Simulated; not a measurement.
All numbers below come from DFT PBE, scalar-relativistic, plane waves, PAW. Settings: cutoff 420 eV, Γ-centred meshes spaced at most about 0.3 Å⁻¹, and about 0.25 Å⁻¹ or finer for metals (2π included), Gaussian smearing. No spin polarisation in the final relaxations.

Temperature and zero-point effects are left out.

Compare these two cells of ZrTi₃C₂, each relaxed at this level.

1.

Space group P4/mmm (No. 123). a = 4.149 Å, b = 4.149 Å, c = 5.288 Å, α = 90.00°, β = 90.00°, γ = 90.00°
```
atom  site  symmetry       x       y       z
  Zr    1c     4/mmm  0.5000  0.5000  0.0000
  Ti    2e      mmm.  0.0000  0.5000  0.5000
  Ti    1a     4/mmm  0.0000  0.0000  0.0000
   C    2g       4mm  0.0000  0.0000  0.6296
```

2.

Space group Cmmm (No. 65). a = 5.681 Å, b = 9.509 Å, c = 3.136 Å, α = 90.00°, β = 90.00°, γ = 90.00°
```tsv
atom	site	symmetry	x	y	z
Zr	2b	mmm	0.5000	0.0000	0.0000
Ti	4i	m2m	0.5000	0.2750	0.0000
Ti	2d	mmm	0.0000	0.0000	0.5000
C	4f	..2/m	0.2500	0.2500	0.5000
```

Problem. Which would you expect to be lower, and how large is the difference?

Solution. Cell 1 is lower, by 0.31 eV/atom. Cell 1 has space group P4/mmm (No. 123), 15.2 Å³/atom and no gap on its mesh; cell 2 has space group Cmmm (No. 65), 14.1 Å³/atom and no gap. Counting C atoms around Ti and Zr (those within 1.25 times the shortest such distance or 1.15 times the sum of covalent radii, 1.27 where that leaves under three; the shortest distance is added where it exceeds 1.18 times the sum of covalent radii; a slash parts the counts of unlike sites), cell 1 has Zr 8 from 3.5 Å, Ti 2/4 and cell 2 has Zr 8 from 3.2 Å, Ti 4. Cell 1 holds C–C pairs (shortest 1.37 Å); in cell 2 the shortest C–C distance is 2.84 Å. The lower one is the more open, so pressure narrows the difference. Both come from invented guesses. A third cell relaxed alike, in P4/mmm, lies 0.35 eV/atom below the lower of the two.

Cells relaxed within their symmetry can be saddle points.

Run times: 3 of the runs behind this (PBE cell relaxation; inputs of 6 atoms) needed 3.1 to 7.5 min of wall time each, on one thread of Intel Xeon at 2.5 GHz (Skylake/Cascade Lake). Launch command: `dft run input.yaml --threads 1 --pin off --max-ram 2560MiB --backend cpu --events-out ev --progress --plain --runs-dir out`. The hosts were shared, and the program was a development build.
